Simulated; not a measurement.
Ga2AsP as one 4-atom ordering (P3m1) on the wurtzite lattice (r2SCAN geometry), in the program:

```
P As Ga
1.0
     3.91839    0.00000    0.00000
    -1.95919    3.39343    0.00000
     0.00000    0.00000    6.45881
P As Ga
1 1 2
Direct
  0.66667 0.33333 0.99987
  0.33333 0.66667 0.49884
  0.66667 0.33333 0.63292
  0.33333 0.66667 0.11837
```

G0W0@PBE with 323 empty bands, a screening cutoff of 140 eV and a 6×6×2 mesh (PAW, contour deformation) gives 1.567 eV over the mesh points, from a PBE gap of 0.889 eV; it sums over 346 bands with 313 plane waves in the screening and a wave cutoff of 420 eV. G0W0 here is at a finite number of bands, screening cutoff and k mesh, not at the basis limit. The cell comes from a prototype generator: it can be a known phase or a hypothetical one. Spin polarisation is off.

Q: Estimate the gap with starting point HSE06.

A: 1.923 eV (+0.356 eV), from a Kohn-Sham gap of 1.657 eV.

Q: Estimate the gap with starting point LDA.

A: 1.455 eV (-0.112 eV), from a Kohn-Sham gap of 0.732 eV.

Q: Estimate the gap with empty bands 139, screening cutoff 80 eV.

A: 1.559 eV (-0.008 eV), from a Kohn-Sham gap of 0.889 eV.

The runs are scalar-relativistic, without spin-orbit coupling.

With a shallow d shell on the cation, G0W0 converges slowly in bands and cutoff, so these values are in doubt.

Run times: 4 timed runs behind this (inputs of 4 atoms) took 62 s to 8.7 min of wall time each, on 2 threads of Arm Neoverse V2. Launch command: `dft run input.yaml --threads 2 --pin off --max-ram 3686MiB --backend cpu --events-out ev --progress --plain --runs-dir out`. The hosts were shared, and the program was a development build.
